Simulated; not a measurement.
# ScB2: relaxed-ion elastic tensor

The calculation used an electronic-structure code, DFT PBE, scalar-relativistic, plane waves, PAW. Plane waves to 420 eV; Γ-centred k mesh 18×18×14; Fermi-Dirac smearing of 0.15 eV. No spin polarisation.

Equilibrium structure at this level:
```xyz
3
Lattice="3.1419 0.0000 0.0000 -1.5710 2.7210 0.0000 0.0000 0.0000 3.5272" Properties=species:S:1:pos:R:3 pbc="T T T"
Sc    0.0000    0.0000    0.0000
B     0.0000    1.8140    1.7636
B     1.5710    0.9070    1.7636
```

The cell was relaxed from a distorted copy of a database structure. In a metal, frequencies and elastic constants depend on the k mesh and the smearing, soft modes and shear constants most.

(1) Give the relaxed-ion elastic constants (GPa, Voigt order xx yy zz yz xz xy, on the Cartesian axes of the cell above).

(2) Is the crystal stable against homogeneous strain?

(3) And the moduli of a polycrystal (Hill averages)?

Results:

(1)
```
494.8  48.6  67.6   0.0   0.0   0.0
 48.6 494.8  67.6   0.0   0.0   0.0
 67.6  67.6 368.9   0.0   0.0   0.0
  0.0   0.0   0.0 182.3   0.0   0.0
  0.0   0.0   0.0   0.0 182.3   0.0
  0.0   0.0   0.0   0.0   0.0 223.1
```

(2) Yes: the least eigenvalue of the tensor is 182.3 GPa.

(3) B = 191 GPa, G = 194 GPa, E = 435 GPa, ν = 0.12.

Run time: the PBE elastic-constant run behind this (3 atoms in its input) took 2.2 min on one thread of AMD EPYC 9R45 (Zen 5), with a peak memory of 0.84 GiB. Command: `dft run input.yaml --threads 1 --pin off --max-ram 2560MiB --backend cpu --events-out ev --progress --plain --runs-dir out`. The host was shared, and the program was a development build.
